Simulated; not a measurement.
input.yaml

```yaml
crystal:
  lattice:
    - [-3.9927901693, 3.9495983713, 1.6145634581]
    - [3.9495983713, -3.9927901693, 1.6145634581]
    - [2.1859270143, 2.1859270143, -1.6936693152]
  atoms:
    - { symbol: Tl, position: [0.9986007139, 0.0013992861, 0.0] }
    - { symbol: Tl, position: [0.7513992861, 0.2486007139, 0.5] }
hamiltonian:
  xc: pbe
  pseudopotentials:
    kind: paw
    paw:
      Tl: "pseudopotentials/Tl.paw"
basis:
  ecutwfc: 420
  fft_grid_basis: typed
kpoints:
  mp_grid: { grid: [18, 18, 16], shift: [0, 0, 0] }
magnetization:
  spin_polarized: false
scf:
  occupations: { method: fermi_dirac, width: 0.1 }
output:
  stress: true
```

Terminal output

```
Engine: dft, x86_64-unknown-linux-gnu
Pseudopotentials: kind: paw
Pseudopotential: Tl, paw, valence charge 13, recommended cutoff 420 eV (normal) 
Functional definition: PBE
  parameter kappa = 0.804
  parameter beta = 0.06672455060314922
  exchange = pbe_x(kappa = kappa, mu = beta*pi^2/3)
  correlation = pbe_c(beta = beta)
Crystal: 2 atoms, lattice volume = 55.481 Å³
Basis set: ecut = 420 eV, 1081 PW (Γ)
Bands: 17, of which v1, the nominal top of the filled ones, is band 13 counted from 1 (12 counted from 0)
Symmetry: 4 space group operations
Space group: C2/c (ITA 15), of the structure as read, at distance tolerance 3.8e-5 Å
k-points: 1379 of 5184
Non-local potential: Tl, projectors of the file, l = 0: 2, l = 1: 2, l = 2: 2, l = 3: 1
PAW form: soft (Blöchl's): semilocal exchange-correlation on the pseudo side does not see the compensation charge
PAW one-centre angular grid: Tl, 590 points (default); XC on 64 Gauss nodes
Initial density: superposition of atomic densities (neutral atoms: chi_scale 0, normalization atom), corrected by the library's trained network
Initial wavefunctions: pseudopotential atomic-orbital guess
Functional: x = pbe(κ = 0.804, μ = 0.2195149727645171), c = pbe(β = 0.06672455060314922)
SCF iter   1: F=—  HF=-22888.172217 eV  |F-HF|=—  |Δ(HF+E_count)|=         —  Δρ=6.87e-4  dr2=2.97e-4  ethr=1.77e-3  ⟨swp⟩=5.7  Hψ=115194  notcnv=0
SCF iter   2: F=—  HF=-22888.170440 eV  |F-HF|=—  |Δ(HF+E_count)|=   1.78e-3  Δρ=4.14e-4  dr2=9.67e-5  ethr=1.14e-6  ⟨swp⟩=2.1  Hψ=49037  notcnv=0
SCF iter   3: F=—  HF=-22888.170470 eV  |F-HF|=—  |Δ(HF+E_count)|=   2.98e-5  Δρ=1.37e-4  dr2=1.41e-5  ethr=3.72e-7  ⟨swp⟩=2.7  Hψ=41098  notcnv=0
SCF iter   4: F=—  HF=-22888.170472 eV  |F-HF|=—  |Δ(HF+E_count)|=   2.28e-6  Δρ=3.24e-5  dr2=9.42e-7  ethr=5.42e-8  ⟨swp⟩=2.7  Hψ=38819  notcnv=0
iter 5 did not close the SCF: its close was put off for the readings that it lacked (scf_convergence_deferred on its scf_iter line)
SCF iter   5: F=-22888.170472 eV  HF=-22888.170472 eV  |F-HF|=2.91e-8  |Δ(HF+E_count)|=   1.06e-7  Δρ=8.62e-6  dr2=9.40e-8  ethr=3.62e-9  ⟨swp⟩=2.3  Hψ=32657  notcnv=0
SCF iter   6: F=-22888.170472 eV  HF=-22888.170472 eV  |F-HF|=1.54e-9  |Δ(HF+E_count)|=   4.81e-9  Δρ=2.44e-6  dr2=5.23e-9  ethr=3.62e-10  ⟨swp⟩=2.6  Hψ=80908  notcnv=0
SCF 1 converged in 6 iterations: F = -22888.170472 eV  dr2 = 5.23e-9
SCF converged after 6 iterations
Free energy (F): -22888.170472 eV
Harris-Foulkes:  -22888.170472 eV  (|F-HF|=1.54e-9)
Internal energy: -22888.136000 eV  (E = F + TS)
E sigma→0 (E₀):  -22888.153236 eV
Entropy (-TS):   -0.034472 eV (-17.236 meV/atom)
Fermi energy:    10.853703 eV
--- Per-component energies (eV) ---
  E_band       = 26.110879
  E_kinetic    = 668.777202
  E_local      = -1717.654217  (includes V_loc(G=0)·N_el)
  E_nonlocal   = 634.265317
  E_hartree    = 635.906947
  E_xc         = -462.139616
  E_vxc        = -285.272010  (∫ρ·V_xc dr)
  E_paw        = -20328.527685  (= ΣΔE_a)
  E_vpaw       = -545.817287  (= ΣTr[D̂ρ^β])
  E_aug_tail   = 0.000067  (compensation charges beyond the density's cutoff)
  E_ewald      = -2318.764016
  E_smearing   = -0.034472  (= −TS)
  E_closure    = -0.000000  (closes the sum)
  Σ components = -22888.170472   (vs F -22888.170472, Δ=0.00e0)
--- Stress (GPa, compression-positive) ---
        4.501697      -0.116853       0.145008
       -0.116853       4.501697       0.145008
        0.145008       0.145008       5.006467
  P = ⅓ Tr σ = 4.6700 GPa (46.700 kbar)
```

Cost: the PBE equation of state behind this (2 atoms in its input) needed 1.8 min of wall time on one thread (processor not recorded). The program was a development build.
